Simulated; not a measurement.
The calculation used an electronic-structure code, DFT PBE, scalar-relativistic, plane waves, PAW. Several structures of MgCl4 from a search were relaxed, and the powder pattern of one of them was computed from 10° to 70° in 2θ (λ = 1.5406 Å).

Cu Kα1 powder pattern (kinematic, no thermal factors).
2θ (°) (relative intensity): 12.81 (2), 14.81 (20), 21.00 (100), 24.67 (6), 25.79 (10), 26.18 (27), 27.24 (2), 29.87 (9), 31.14 (24), 33.80 (25), 33.80 (14), 36.79 (9), 39.11 (1), 39.12 (4), 40.13 (17), 40.86 (7), 42.74 (13), 43.69 (9), 45.47 (2), 45.72 (10), 49.98 (2), 50.81 (6), 50.82 (14), 51.43 (3), 51.48 (7), 53.01 (3), 53.83 (5), 53.88 (1), 54.78 (9), 55.57 (6), 56.20 (10), 58.46 (2), 60.66 (2), 62.77 (3), 62.77 (3), 63.65 (6), 64.37 (6), 64.94 (3), 66.27 (3), 66.51 (2), 69.03 (1), 69.03 (1), 69.07 (5)

Question: Which structure gives it?
A.

```cif
data_structure
_symmetry_space_group_name_H-M 'Immm'
_symmetry_Int_Tables_number 71
_cell_length_a 3.5471
_cell_length_b 8.4559
_cell_length_c 11.9567
_cell_angle_alpha 90.000
_cell_angle_beta 90.000
_cell_angle_gamma 90.000
_cell_volume 358.63
loop_
_atom_site_label
_atom_site_type_symbol
_atom_site_symmetry_multiplicity
_atom_site_Wyckoff_symbol
_atom_site_fract_x
_atom_site_fract_y
_atom_site_fract_z
_atom_site_occupancy
Mg1 Mg 2 a 0.00000 0.00000 0.00000 1
Cl1 Cl 4 i 0.50000 0.50000 0.08418 1
Cl2 Cl 4 j 0.00000 0.50000 0.63718 1
```

B.

```cif
data_structure
_symmetry_space_group_name_H-M 'R-3m:H'
_symmetry_Int_Tables_number 166
_cell_length_a 3.7509
_cell_length_b 3.7509
_cell_length_c 36.2912
_cell_angle_alpha 90.000
_cell_angle_beta 90.000
_cell_angle_gamma 120.000
_cell_volume 442.17
loop_
_atom_site_label
_atom_site_type_symbol
_atom_site_symmetry_multiplicity
_atom_site_Wyckoff_symbol
_atom_site_fract_x
_atom_site_fract_y
_atom_site_fract_z
_atom_site_occupancy
Mg1 Mg 3 a 0.00000 0.00000 0.00000 1
Cl1 Cl 6 c 0.00000 0.00000 0.70372 1
Cl2 Cl 6 c 0.66667 0.33333 0.80576 1
```

C.

```cif
data_structure
_symmetry_space_group_name_H-M 'P1'
_symmetry_Int_Tables_number 1
_cell_length_a 3.7427
_cell_length_b 6.3139
_cell_length_c 13.8990
_cell_angle_alpha 88.911
_cell_angle_beta 88.195
_cell_angle_gamma 89.897
_cell_volume 328.22
loop_
_atom_site_label
_atom_site_type_symbol
_atom_site_symmetry_multiplicity
_atom_site_Wyckoff_symbol
_atom_site_fract_x
_atom_site_fract_y
_atom_site_fract_z
_atom_site_occupancy
Mg1 Mg 1 a 0.53483 0.61199 0.00090 1
Mg2 Mg 1 a 0.03525 0.11096 0.00069 1
Cl1 Cl 1 a 0.04643 0.78192 0.90270 1
Cl2 Cl 1 a 0.54681 0.28216 0.90199 1
Cl3 Cl 1 a 0.52376 0.94161 0.09919 1
Cl4 Cl 1 a 0.02333 0.44017 0.09864 1
Cl5 Cl 1 a 0.03132 0.43760 0.42857 1
Cl6 Cl 1 a 0.72814 0.15219 0.66219 1
Cl7 Cl 1 a 0.13673 0.72430 0.36705 1
Cl8 Cl 1 a 0.89339 0.01711 0.53809 1
```

Answer: A. Its strongest line, at 2θ = 21.00°, has d = λ/(2 sin θ) = 4.228 Å and is the (0 2 0) reflection of the conventional Immm cell with a = 3.547 Å, b = 8.456 Å, c = 11.957 Å. The others have their strongest lines at 12.7° (P1); 29.2° (R-3m). In energy it lies 137 meV/atom above the lowest of those shown.

These are computed cells and needn't be stable.

Time and hardware: 3 of the runs behind this (PBE cell relaxation; inputs of 5 to 10 atoms) took 49 s to 11 min of wall time each, on one thread of AMD EPYC 9R45 (Zen 5). Launch command: `dft run input.yaml --threads 1 --pin off --max-ram 2560MiB --backend cpu --events-out ev --progress --plain --runs-dir out`. The hosts were shared, and the program was a development build.
